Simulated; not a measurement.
## Two states of BaCrF$_{6}$

```
Ba F Cr
1.0
     3.59390    2.03866    2.36450
    -3.67930    2.03829    2.49635
    -0.04302   -4.02602    2.38513
Ba F Cr
1 6 1
Cartesian
  -0.0783 -0.0241 3.5988
  -2.3754 1.3437 3.4809
  -0.0517 -2.5420 3.3824
  2.2657 1.3318 3.3972
  2.2493 -1.2631 3.7842
  -2.3629 -1.2448 3.8893
  -0.0401 2.6381 3.8279
  -3.7026 -1.9582 4.8691
```

Level: r2SCAN, with U_eff = 3.06 eV on Cr d (all-electron-ortho-atomic projectors); 500 eV; 4×4×4 (shifted by 0.5, 0, 0 steps) mesh; fermi-dirac occupations (width 0.1 eV); the program, fixed geometry.

State A: no moments (no spin polarisation). State B: Cr8 up (collinear spin).

Which state is lower, and how do they differ?

State B is lower by 252.0 meV an atom at zero smearing.

```json
{"state": "A", "free energy (meV/atom)": "251.5", "largest moment in a small sphere (μB)": "0.00", "net moment (μB/cell)": "0.00", "gap on mesh (eV)": "1.06", "pressure (GPa)": "6.8", "largest force (eV/Å)": "1.08"}
{"state": "B", "free energy (meV/atom)": "0.0", "largest moment in a small sphere (μB)": "1.61", "net moment (μB/cell)": "2.00", "gap on mesh (eV)": "1.65", "pressure (GPa)": "7.3", "largest force (eV/Å)": "1.12"}
```

Origin: a strained cell with displaced atoms, so it need not be a known compound. Caveats: an odd or shifted mesh can miss the band edges, so this level's true gap may be smaller.

Timing: of two timed runs behind this (inputs of 8 atoms), the shorter took 2.1 min of wall time and the longer 3.5 min, on one thread (processor not recorded). The program was a development build.
